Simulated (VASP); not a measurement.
# B17N16 in VASP: notebook

The runs below take B17N16 through single point, with PBEsol.

Program: VASP 6.6.1. These are calculated values, not measurements. Logs are shortened: lines on timing, memory, paths and dates and some standing lists are left out, and cuts for length are marked.

### Step 1. The slab as given

The cell holds a slab with vacuum, 33 atoms: a = 10.040 Å, b = 10.040 Å, c = 11.000 Å, α = 90.00°, β = 90.00°, γ = 120.00°.

The cell was built by a generator and needn't be a form met in nature.

### Step 2. Single point, PBEsol, collinear spin, typed start

INCAR

```
  PREC = Accurate
  ENCUT = 520
  EDIFF = 1E-6
  ISMEAR = -1
  SIGMA = 0.05
  LREAL = Auto
  LASPH = True
  NELM = 150
  ALGO = Fast
  ISIF = 2
  LWAVE = False
  LCHARG = True
  ISPIN = 2
  MAGMOM = 0 0 0 0 0 0 0 0 0.06 0 0 0 0 0 0 0 0.18 0 0 0 0 0 0 0 0 0 0 0 0 0 0 0 0
  LORBIT = 11
  GGA = PS
  LELF = True
  LVHAR = True
  NBANDS = 92
```

KPOINTS

```
regular mesh
0
Gamma
  1 1 1
```

POSCAR

```
B17N16
1.0
   10.0400000000      0.0000000000      0.0000000000
   -5.0200000000      8.6948950000      0.0000000000
    0.0000000000      0.0000000000     11.0000000000
B N
17 16
Direct
   -0.0015510591      0.0018383201      0.0881864545
   -0.0010993659      0.2519132203      0.0871366364
   -0.0010244717      0.5019508574      0.0861410000
   -0.0014211957      0.7516962540      0.0874870909
    0.2447069690      0.0000742965      0.0892480909
    0.2490522084      0.2530414686      0.0921387273
    0.2490210021      0.5020282591      0.0867373636
    0.2494865352      0.7512310384      0.0889028182
    0.5008704075     -0.0014892647      0.1093186364
    0.5005144388      0.2575211087      0.1058170000
    0.4989822253      0.5029570800      0.0918621818
    0.4988620295      0.7513246566      0.0896290909
    0.7497074815      0.0019360786      0.0896551818
    0.7496466198      0.2519350722      0.0914990000
    0.7497467912      0.5028979648      0.0921453636
    0.7490036146      0.7520532450      0.0894493636
    0.4618023811      1.1035107382      0.2373503636
    0.1655977181      0.0855741214      0.0901001818
    0.1653658529      0.3353480404      0.0882018182
    0.1653594132      0.5850190255      0.0852173636
    0.1658283134      0.8353500531      0.0880270909
    0.4150293122      0.0857640029      0.0951295455
    0.4150057675      0.3372047621      0.0966330909
    0.4154792268      0.5852174178      0.0870648182
    0.4149344831      0.8328602013      0.0938610909
    0.6675987469      0.0856110396      0.0925795455
    0.6669398687      0.3364879047      0.0954963636
    0.6659775033      0.5856221380      0.0919343636
    0.6659558434      0.8352302127      0.0897430909
    0.9161559493      0.0853118985      0.0876690000
    0.9157581952      0.3354002550      0.0863305455
    0.9160285727      0.5857169063      0.0878740000
    0.9159319118      0.8354052579      0.0877978182
```

Potentials or basis: VASP PAW PBE potentials, release 64 (B, N).

On the command line:

```sh
cat potpaw_PBE.64/B/POTCAR potpaw_PBE.64/N/POTCAR > POTCAR
mpirun -np 1 vasp_gam > vasp.out
```

OUTCAR:

```text
PREC = Accurate
   ENCUT = 520
   EDIFF = 1E-6
   ISMEAR = -1
   LREAL = Auto
   LASPH = True
   NELM = 150
   ISIF = 2
   ISPIN = 2
   LORBIT = 11
   GGA = PS

 ion  position               nearest neighbor table
   1  0.998  0.002  0.088-  30 1.44  33 1.45  18 1.45
   2  0.999  0.252  0.087-  19 1.45  30 1.45  31 1.45
   3  0.999  0.502  0.086-  20 1.45  31 1.45  32 1.45
   4  0.999  0.752  0.087-  32 1.44  33 1.45  21 1.45
   5  0.245  0.000  0.089-  18 1.43  21 1.43  22 1.48
   6  0.249  0.253  0.092-  23 1.44  19 1.44  18 1.46
   7  0.249  0.502  0.087-  24 1.45  20 1.45  19 1.45
   8  0.249  0.751  0.089-  25 1.44  20 1.45  21 1.46
   9  0.501  0.999  0.109-  25 1.45  26 1.46  22 1.51  17 1.91
  10  0.501  0.258  0.106-  23 1.44  27 1.45  22 1.50  17 2.01
  11  0.499  0.503  0.092-  23 1.44  24 1.44  28 1.45
  12  0.499  0.751  0.090-  25 1.44  24 1.44  29 1.45
  13  0.750  0.002  0.090-  26 1.44  30 1.45  29 1.45
  14  0.750  0.252  0.091-  31 1.45  26 1.45  27 1.45
  15  0.750  0.503  0.092-  32 1.45  27 1.45  28 1.45
  16  0.749  0.752  0.089-  29 1.45  28 1.45  33 1.45
  17  0.462  0.104  0.237-  22 1.62   9 1.91  10 2.01
  18  0.166  0.086  0.090-   5 1.43   1 1.45   6 1.46
  19  0.165  0.335  0.088-   6 1.44   2 1.45   7 1.45
  20  0.165  0.585  0.085-   8 1.45   3 1.45   7 1.45
  21  0.166  0.835  0.088-   5 1.43   4 1.45   8 1.46
  22  0.415  0.086  0.095-   5 1.48  10 1.50   9 1.51  17 1.62
  23  0.415  0.337  0.097-  10 1.44  11 1.44   6 1.44
  24  0.415  0.585  0.087-  11 1.44  12 1.44   7 1.45
  25  0.415  0.833  0.094-  12 1.44   8 1.44   9 1.45
  26  0.668  0.086  0.093-  13 1.44  14 1.45   9 1.46
  27  0.667  0.336  0.095-  15 1.45  10 1.45  14 1.45
  28  0.666  0.586  0.092-  16 1.45  15 1.45  11 1.45
  29  0.666  0.835  0.090-  16 1.45  13 1.45  12 1.45
  30  0.916  0.085  0.088-   1 1.44  13 1.45   2 1.45
  31  0.916  0.335  0.086-  14 1.45   3 1.45   2 1.45
  32  0.916  0.586  0.088-   4 1.44  15 1.45   3 1.45
  33  0.916  0.835  0.088-   4 1.45   1 1.45  16 1.45

  LATTYP: Found a hexagonal cell.
 ALAT       =    10.0400000000
 C/A-ratio  =     1.0956175299

  Lattice vectors:

 A1 = (  10.0400000000,   0.0000000000,   0.0000000000)
 A2 = (  -5.0200000000,   8.6948950000,   0.0000000000)
 A3 = (   0.0000000000,   0.0000000000,  11.0000000000)

Analysis of symmetry for initial positions (statically):
=====================================================================
 Subroutine PRICEL returns:
 Original cell was already a primitive cell.

 Routine SETGRP: Setting up the symmetry group for a
 hexagonal supercell.

 Subroutine GETGRP returns: Found  1 space group operations
 (whereof  1 operations were pure point group operations)
 out of a pool of 24 trial point group operations.

The static configuration has the point symmetry C_1 .

Analysis of symmetry for dynamics (positions and initial velocities):
=====================================================================
 Subroutine PRICEL returns:
 Original cell was already a primitive cell.

 Routine SETGRP: Setting up the symmetry group for a
 hexagonal supercell.

 Subroutine GETGRP returns: Found  1 space group operations
 (whereof  1 operations were pure point group operations)
 out of a pool of 24 trial point group operations.

The dynamic configuration has the point symmetry C_1 .

Analysis of structural, dynamic, and magnetic symmetry:
=====================================================================
 Subroutine PRICEL returns:
 Original cell was already a primitive cell.

 Routine SETGRP: Setting up the symmetry group for a
 hexagonal supercell.

 Subroutine GETGRP returns: Found  1 space group operations
 (whereof  1 operations were pure point group operations)
 out of a pool of 24 trial point group operations.

The overall configuration has the point symmetry C_1 .

 Subroutine INISYM returns: Found  1 space group operations
 (whereof  1 operations are pure point group operations),
 and found     1 'primitive' translations

----------------------------------------------------------------------------------------

                                     Primitive cell

  volume of cell :     960.2642

  direct lattice vectors                    reciprocal lattice vectors
    10.040000000  0.000000000  0.000000000     0.099601594  0.057505007  0.000000000
    -5.020000000  8.694895000  0.000000000     0.000000000  0.115010014  0.000000000
     0.000000000  0.000000000 11.000000000     0.000000000  0.000000000  0.090909091

  length of vectors
[... 99 lines left out ...]
 Following reciprocal coordinates:
            Coordinates               Weight
  0.000000  0.000000  0.000000      1.000000
   k-points           NKPTS =      1   k-points in BZ     NKDIM =      1   number of bands    NBANDS=     92
   number of dos      NEDOS =    301   number of ions     NIONS =     33
   total plane-waves  NPLWV = 537600
   dimension x,y,z NGX =    80 NGY =   80 NGZ =   84
   dimension x,y,z NGXF=   160 NGYF=  160 NGZF=  168
   ions per type =              17  16
   NGX,Y,Z   is equivalent  to a cutoff of  13.25, 13.25, 12.70 a.u.
   NGXF,Y,Z  is equivalent  to a cutoff of  26.49, 26.49, 25.39 a.u.
 SYSTEM =  unknown system
   PREC   = accura    normal or accurate (medium, high low for compatibility)
   ISTART =      0    job   : 0-new  1-cont  2-samecut
   ICHARG =      2    charge: 1-file 2-atom 10-const
   ISPIN  =      2    spin polarized calculation?
   LNONCOLLINEAR =      F non collinear calculations
   LSORBIT =      F    spin-orbit coupling
   LASPH  =      T    aspherical Exc in radial PAW
   ENCUT  =  520.0 eV  38.22 Ry    6.18 a.u.  18.67 18.67 20.45*2*pi/ulx,y,z
   NELM   =    150;   NELMIN=  2; NELMDL= -5     # of ELM steps
   EDIFF  = 0.1E-05   stopping-criterion for ELM
   LREAL  =      T    real-space projection
   EDIFFG = 0.1E-04   stopping-criterion for IOM
   NSW    =      0    number of steps for IOM
   IBRION =     -1    ionic relax: 0-MD 1-quasi-New 2-CG
   NFREE  =      0    steps in history (QN), initial steepest desc. (CG)
   ISIF   =      2    stress and relaxation
   ISYM   =      2    0-nonsym 1-usesym 2-fastsym
   POTIM  = 0.5000    time-step for ionic-motion
   TEBEG  =    0.0;   TEEND  =   0.0 temperature during run
   PSTRESS=    0.0 pullay stress
   NELECT =     131.0000    total number of electrons
   NUPDOWN=      -1.0000    fix difference up-down
   EMIN   =  10.00;   EMAX   =-10.00  energy-range for DOS
   EFERMI =   0.00;   METHOD = LEGACY
   ISMEAR =    -1;   SIGMA  =   0.05  broadening in eV -4-tet -1-fermi 0-gaus
   EFERMI_NEDOS =   21; number of points for ismear=-14 and -15
   IALGO  =     68    algorithm
   IMIX   =      4    mixing-type and parameters
     AMIX     =   0.40;   BMIX     =  1.00
     AMIX_MAG =   1.60;   BMIX_MAG =  1.00
  volume/ion in A,a.u.               =      29.10       196.37
  Fermi-wavevector in a.u.,A,eV,Ry     =   0.842756  1.592577  9.663363  0.710237
  Thomas-Fermi vector in A             =   1.957513
   LORBIT       =     11    0 simple, 1 ext, 2 COOP (PROOUT), +10 PAW based schemes
   GGA     = PS    functional components
   LHFCALC =     F    Hartree Fock is set to
   AEXX    =    0.0000 exact exchange contribution
   IVDW    =     0    specifies the selected vdW correction
   LEPSILON=     F    determine dielectric tensor
   LRPA    =     F    only Hartree local field effects (RPA)
 spin polarized calculation
 RMM-DIIS sequential band-by-band and
  energy-cutoff  :      520.00
  volume of cell :      960.26
 maximum number of plane-waves:     12900
 NGX is ok and might be reduce to    80
   NGX = 37   NGY = 37   NGZ = 41

 number of electron     130.9999998 magnetization       0.9991960

 Free energy of the ion-electron system (eV)
  ---------------------------------------------------
  ext. energy  EPLUGINS =         0.00000000
  ---------------------------------------------------
  free energy    TOTEN  =      -293.35548464 eV

  energy without entropy =     -293.35510966  energy(sigma->0) =     -293.35529715

 E-fermi :  -1.1562     XC(G=0):  -3.9885

 val. band max:       -1.5446422321   @ k =   0.0000   0.0000   0.0000
 cond. band min:      -0.7652809198   @ k =   0.0000   0.0000   0.0000
 fundamental gap:      0.7793613122
 Fermi energy:        -1.1562338210

 spin component 1

 k-point     1 :       0.0000    0.0000    0.0000
  band No.  band energies     occupation
      1     -21.6288      1.00000
      2     -20.7932      1.00000
      3     -20.1870      1.00000
      4     -20.1447      1.00000
      5     -20.0856      1.00000
      6     -20.0769      1.00000
[... 69 lines left out ...]
     76       2.2889      0.00000
     77       2.8003      0.00000
 Fermi energy:        -1.1562338210

 spin component 2

 k-point     1 :       0.0000    0.0000    0.0000
  band No.  band energies     occupation
      1     -21.5546      1.00000
      2     -20.7504      1.00000
      3     -20.1688      1.00000
      4     -20.1294      1.00000
      5     -20.0695      1.00000
      6     -20.0525      1.00000
[... 69 lines left out ...]
     76       2.3687      0.00000
     77       2.8170      0.00000
 [bands above 77 left out]

------------------------ aborting loop because EDIFF is reached ----------------------------------------

  FORCE on cell =-STRESS in cart. coord.  units (eV):
  Direction    XX          YY          ZZ          XY          YZ          ZX
  --------------------------------------------------------------------------------------
  -------------------------------------------------------------------------------------
  Total       -1.1352659     -0.7091546     -0.2955861     -0.7527366     -0.1323941      0.0362727
  in kB       -1.8941634     -1.1832071     -0.4931781     -1.2559226     -0.2208963      0.0605202
  external PRESSURE =      -1.1901829 kB  Pullay stress =       0.0000000 kB

 VOLUME and BASIS-vectors are now :
 -----------------------------------------------------------------------------
  energy-cutoff  :      520.00
  volume of cell :      960.26
      direct lattice vectors                 reciprocal lattice vectors
    10.040000000  0.000000000  0.000000000     0.099601594  0.057505007  0.000000000
    -5.020000000  8.694895000  0.000000000     0.000000000  0.115010014  0.000000000
     0.000000000  0.000000000 11.000000000     0.000000000  0.000000000  0.090909091

 POSITION                                       TOTAL-FORCE (eV/Angst)
 -----------------------------------------------------------------------------------
     10.01520      0.01598      0.97005        -0.003104      0.003364     -0.008808
      8.76436      2.19036      0.95850        -0.000696      0.002039     -0.004109
      7.50992      4.36441      0.94755        -0.000048      0.001696      0.008107
      6.25222      6.53592      0.96236        -0.000496      0.001042      0.009098
      2.45649      0.00065      0.98173         0.000946      0.006166     -0.007862
      1.23022      2.20017      1.01353         0.000581      0.000777     -0.026698
[... 25 lines left out ...]
      6.25663      5.09275      0.96661        -0.000421      0.002491      0.007938
      5.00222      7.26376      0.96578         0.000956      0.002117      0.004118
 -----------------------------------------------------------------------------------
    total drift:                                0.013382     -0.000509     -0.001883

  FREE ENERGIE OF THE ION-ELECTRON SYSTEM (eV)
  ---------------------------------------------------
  free  energy   TOTEN  =      -293.3554846406 eV

  energy  without entropy=     -293.3551096580  energy(sigma->0) =     -293.35529715

 total charge

# of ion       s       p       d       tot
------------------------------------------
    1        0.738   1.429   0.000   2.166
    2        0.737   1.424   0.000   2.161
    3        0.737   1.425   0.000   2.161
    4        0.737   1.427   0.000   2.164
    5        0.735   1.420   0.000   2.155
    6        0.736   1.422   0.000   2.158
[... 25 lines left out ...]
   32        1.218   2.787   0.000   4.005
   33        1.218   2.784   0.000   4.001
--------------------------------------------------
tot         32.077  68.090   0.000 100.167

 magnetization (x)

# of ion       s       p       d       tot
------------------------------------------
    1        0.000   0.002   0.000   0.002
    2        0.000   0.000   0.000   0.000
    3        0.000   0.001   0.000   0.001
    4        0.000   0.001   0.000   0.001
    5       -0.000  -0.001   0.000  -0.001
    6       -0.000   0.001   0.000   0.001
[... 25 lines left out ...]
   32        0.000   0.002   0.000   0.002
   33       -0.000  -0.001   0.000  -0.001
--------------------------------------------------
tot          0.021   0.537   0.000   0.557
```

Run time: 6.6 min. Hardware: 1 thread of Intel Xeon 6975P-C (Granite Rapids), shared host; peak memory 1.3 GiB.

Results:

```yaml
Free_energy: -293.3555 eV
Largest_force: 0.096 eV/Å
Band_gap_on_the_k_mesh: 0.78 eV, direct
Net_moment: 1.00 μB per cell
Site_moments: B +0.00, -0.00, +0.07, +0.04, +0.01, +0.24; N -0.00, +0.00, +0.03, +0.02, +0.04, +0.01 μB
Valence_electrons_inside_the_program's_atomic_spheres: B 2.17, 2.16, 2.15, 2.13, 2.14, 1.60; N 4.00, 3.98, 4.01, 3.99
```

Forces in eV/Å, atoms in the order of the input:
```
B   -0.003  0.003 -0.009
B   -0.001  0.002 -0.004
B    0.000  0.002  0.008
B    0.000  0.001  0.009
B    0.001  0.006 -0.008
B    0.001  0.001 -0.027
B    0.000  0.003  0.015
B    0.000  0.005  0.016
B    0.006 -0.001  0.027
B   -0.004  0.006 -0.063
B    0.001  0.004 -0.007
B    0.001  0.004  0.022
B    0.001  0.003  0.002
B    0.000 -0.001 -0.015
B    0.000  0.002 -0.008
B    0.000  0.003  0.014
B    0.022 -0.082  0.044
N   -0.002  0.005 -0.025
N   -0.002  0.004 -0.002
N   -0.001  0.004  0.022
N    0.002  0.002  0.013
N   -0.016  0.001 -0.011
N    0.001  0.000 -0.045
N   -0.001  0.004  0.024
N   -0.001  0.003  0.013
N    0.000  0.003 -0.005
N   -0.002 -0.002 -0.027
N    0.000  0.002  0.000
N   -0.001  0.002  0.024
N    0.000  0.003 -0.007
N    0.000  0.004 -0.002
N    0.000  0.002  0.008
N    0.001  0.002  0.004
```

Caveat: the PAW data sets were made with another functional, which shifts forces and pressure a little.

### Step 3. Single point, PBEsol, collinear spin, typed start

INCAR

```
PREC = Accurate ; ENCUT = 520
EDIFF = 1E-7 ; ISMEAR = -1
SIGMA = 0.05 ; LREAL = Auto
LASPH = True ; NELM = 150
ALGO = Normal ; ISIF = 2
LWAVE = False ; LCHARG = False
ISPIN = 2 ; MAGMOM = 0 0 0 0 0 0 0 0 0.06 0 0 0 0 0 0 0 0.18 0 0 0 0 0 0 0 0 0 0 0 0 0 0 0 0
LORBIT = 11 ; GGA = PS
NBANDS = 92
```

KPOINTS is that of step 2.

POSCAR

```
B17N16
1.0
   10.0400000000      0.0000000000      0.0000000000
   -5.0200000000      8.6948950000      0.0000000000
    0.0000000000      0.0000000000     11.0000000000
B N
17 16
Direct
   -0.0008155166      0.0023458593      0.0897532727
   -0.0000771030      0.2527778656      0.0869820909
   -0.0002713534      0.5026033092      0.0847859091
   -0.0012557782      0.7518059735      0.0848785455
    0.2447507651     -0.0008829319      0.0931955455
    0.2509713070      0.2542685104      0.0929120000
    0.2499490575      0.5025935333      0.0848371818
    0.2494186734      0.7517628447      0.0849330000
    0.5014146271     -0.0008878773      0.0933567273
    0.5034766190      0.2599183774      0.1243470909
    0.4995811565      0.5029262573      0.0906100909
    0.5001208710      0.7518112640      0.0849641818
    0.7502065686      0.0023573603      0.0897479091
    0.7503741837      0.2542884072      0.0928270000
    0.7504022759      0.5029159064      0.0905860000
    0.7496507543      0.7522640584      0.0883122727
    0.4377154945      1.1279283994      0.2484020000
    0.1664975553      0.0857865449      0.0937183636
    0.1663167793      0.3359365467      0.0862464545
    0.1664860178      0.5858979321      0.0842798182
    0.1656338307      0.8349692549      0.0850665455
    0.4145150048      0.0820280176      0.1070863636
    0.4158427489      0.3380705575      0.0979686364
    0.4164203378      0.5862281258      0.0844156364
    0.4163887469      0.8349623543      0.0851454545
    0.6663497193      0.0858062116      0.0936732727
    0.6692766101      0.3380615867      0.0979690909
    0.6667265646      0.5863879897      0.0909284545
    0.6666593953      0.8361225754      0.0874444545
    0.9164638134      0.0858798180      0.0890793636
    0.9166873848      0.3359452874      0.0861714545
    0.9168663700      0.5862201901      0.0843579091
    0.9165095592      0.8361101543      0.0873818182
```

Potentials or basis: VASP PAW PBE potentials, release 64 (B, N).

On the command line:

```sh
cat potpaw_PBE.64/B/POTCAR potpaw_PBE.64/N/POTCAR > POTCAR
mpirun -np 1 vasp_gam > vasp.out
```

Wall time 15 min (1 thread of AMD EPYC 7R43 (Zen 3), shared host); peak memory 1.3 GiB.

Results (log left out):

* Free energy: -293.4439 eV
* Largest force: 0.032 eV/Å
* Band gap on the k mesh: 1.04 eV, direct
* Net moment: 1.00 μB per cell
* Site moments: B -0.00, +0.00, +0.12, +0.30; N +0.01, -0.00, +0.00, +0.03 μB
* Valence electrons inside the program's atomic spheres: B 2.16, 2.17, 2.15, 2.11, 1.61; N 4.00, 4.01, 3.98

Forces in eV/Å, atoms in the order of the input:
```
B    0.009  0.009 -0.005
B   -0.001  0.000 -0.009
B    0.009  0.000 -0.006
B    0.005  0.005 -0.001
B   -0.008 -0.008  0.004
B    0.001  0.002  0.003
B   -0.011  0.002 -0.006
B   -0.003 -0.003  0.013
B    0.004 -0.006 -0.013
B    0.001 -0.013  0.003
B    0.010  0.005  0.002
B   -0.004  0.005 -0.004
B   -0.005  0.008 -0.004
B   -0.006  0.000  0.009
B   -0.010  0.007  0.003
B    0.004 -0.001 -0.003
B   -0.002  0.015  0.026
N    0.002  0.007 -0.007
N   -0.002  0.000  0.001
N    0.000 -0.012 -0.003
N   -0.007 -0.001 -0.007
N    0.009 -0.025 -0.019
N    0.001 -0.007  0.002
N    0.006  0.000  0.003
N    0.010  0.004 -0.001
N   -0.006  0.003 -0.001
N   -0.001 -0.005 -0.005
N   -0.002  0.014  0.002
N    0.002 -0.003  0.003
N    0.000  0.000  0.011
N    0.005  0.000  0.000
N   -0.005  0.001  0.003
N   -0.006 -0.002  0.004
```

Levels at points of the mesh, in eV from the valence-band top:
Spin up:
```tsv
k point	band 64	band 65	band 66	band 67	band 68	band 69
(0.00, 0.00, 0.00)	-2.79	-1.70	0.00	1.04	2.56	3.03
```
Spin down:
```tsv
k point	band 63	band 64	band 65	band 66	band 67	band 68
(0.00, 0.00, 0.00)	-2.91	-2.73	-1.24	1.09	1.30	2.59
```

Caveat: the PAW data sets were made with another functional, which shifts forces and pressure a little. PBEsol gaps usually lie below the measured ones, often by a third to a half.
